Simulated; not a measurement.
A plane-wave DFT run (scalar-relativistic PAW potentials unless the input names others): input and command.

```yaml
crystal:
  lattice:
    - [2.8376240276, 0.0, 0.0]
    - [0.0, 2.8376240276, 0.0]
    - [0.0, 0.0, 3.7193143505]
  atoms:
    - { symbol: Li, position: [0.5, 0.5, 0.5] }
    - { symbol: Ga, position: [0.0, 0.0, 0.0] }
basis:
  ecutwfc: 420
kpoints:
  mp_grid: { grid: [20, 20, 16] }
hamiltonian:
  xc: pbe
scf:
  occupations: { method: fermi_dirac, width: 0.3 }
  n_extra_bands: 0
  max_iter: 75
output:
  forces: true
  eigenvalues: true
  stress: true
relax:
  adjacent_minimum: "off"
  f_tol: 0.01
  max_steps: 80
  cell: { stress_tol: 0.05 }
```

```bash
dft run input.yaml --threads 1 --pin off --max-ram 2560MiB --backend cpu --events-out ev --progress --plain --runs-dir out
```

Question: What is wrong with this input?

Answer: The program refuses it, because of too few bands (scf.n_extra_bands: not typed → 0). Also changed, but not at fault: scf.occupations: {"method": "gaussian", "width": 0.1} → {"method": "fermi_dirac", "width": 0.3}. With the sound run's settings it is accepted.

Abridged log:
```
Error: inconsistent input (scf.n_extra_bands, scf.occupations.method): n_bands = 8 leaves no empty band above the 8 bands per channel that the deck's 16 electrons occupy, and the occupations search for the Fermi level (a smearing at a finite width, or tetrahedra): a level found among occupied bands alone can fill a metal as an insulator; raise scf.n_extra_bands until at least 9 bands are solved (omitted, it auto-derives to 13) (see scf.n_extra_bands in the input reference)
```